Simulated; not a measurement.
**Notes on InAgSe₂**

```
In Ag Se
1.0
     0.00000    6.17222    0.00000
     6.17222    0.00000    0.00000
     3.08611    3.08611   -5.88126
In Ag Se
2 2 4
Direct
  0.50000 0.50000 0.00000
  0.25000 0.75000 0.50000
  0.00000 0.00000 0.00000
  0.75000 0.25000 0.50000
  0.37500 0.38890 0.75000
  0.61110 0.12500 0.25000
  0.87500 0.86110 0.75000
  0.13890 0.62500 0.25000
```

Single point with r2SCAN, spin-orbit coupling. Cutoff 500 eV, PAW datasets, 5×5×5 Γ-centred k mesh, fermi-dirac filling (width 0.0833 eV).

The state carries no moments; the state need not be the lowest.

Question: What is the character of the valence top and the conduction bottom?

Answer: Within 0.7 eV of the edges, the states project mainly on Se p (71 %) and Ag d (25 %) below the gap and on Ag s (37 %), In s (32 %) and Se s (24 %) above it.

Question: Where is the largest force?

Answer: The largest is on Se5 (and as large on other atoms): 0.34 eV/Å, components (-0.34, 0.00, 0.00). It makes 124° with the line to a nearest neighbour, In1 at 2.58 Å.

Question: What is the band gap?

Answer: The gap is 0.47 eV, direct at the points sampled. A semilocal functional usually gives too small a gap.

Question: How is the charge shared?

Answer: Bader charges in e: In +1.15, Ag +0.34, Se -0.75. In the mean In gives up most and Se takes most.

Question: What does the stress say?

Answer: The pressure is 0.5 GPa (compression positive), so with the atoms held at these fractions the cell is close to zero pressure.

Origin: a known structure type with other elements, at an estimated volume, so it need not be a known compound.

Time and hardware: the run behind this (8 atoms in its input) took 5.7 min of wall time on 4 threads (processor not recorded). The program was a development build.
